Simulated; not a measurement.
Method: DFT PBE, scalar-relativistic, plane waves, PAW. All cells share a 420 eV cutoff and Γ-centred k meshes spaced at most about 0.3 Å⁻¹ (2π included). No spin polarisation.

These are static total energies at zero pressure.

Question: Order these relaxed structures of Sc2GeTe4 by energy, lowest first, with the energy over the lowest of them.
A.

```xyz
14
Lattice="-4.1962 4.2342 5.8766 4.1962 -4.2342 5.8766 4.1962 4.2342 -5.8766" Properties=species:S:1:pos:R:3 pbc="T T T"
Sc    2.0981    2.1171    2.9383
Sc   -2.0981    2.1171    2.9383
Sc    0.0000    4.2342    0.0000
Sc    0.0000    0.0000    0.0000
Ge    0.0000    0.0000    5.8766
Ge    4.1962    0.0000    0.0000
Te    4.1962    0.0492    2.9711
Te    4.1962    4.1850    2.9711
Te    0.0000    0.0492    2.9055
Te    0.0000    4.1850    2.9055
Te    2.1203   -2.1171    5.8492
Te    2.1203    2.1171    5.9040
Te    2.0758    6.3513    0.0274
Te    2.0758    2.1171   -0.0274
```

B.

```xyz
7
Lattice="7.8064 -2.0832 0.0000 7.8064 2.0832 0.0000 -3.1849 0.0000 6.5167" Properties=species:S:1:pos:R:3 pbc="T T T"
Sc    9.2757    0.0000    4.7014
Sc    3.1522    0.0000    1.8153
Ge    0.0000    0.0000    0.0000
Te    0.4560    0.0000    2.9777
Te   11.9719    0.0000    3.5390
Te    6.8189    0.0000    6.3694
Te    5.6090    0.0000    0.1473
```

Answer: B (0 meV/atom), A (19 meV/atom). Forms: B C2/m; A Imma. Counting Ge or Te atoms around Sc (for each partner element, those within 1.25 times its shortest distance or 1.15 times the sum of covalent radii, where it is the nearest in units of that sum or under 1.3; a plus sign parts groups by distance over the sum of covalent radii): B has Sc 6+1; A has Sc 6. Both come from invented guesses.

Spin–orbit coupling, which can matter for Te, is left out. Cells relaxed within their symmetry can be saddle points. Some types were kept out of the candidates beforehand, so the set may lack a known form.
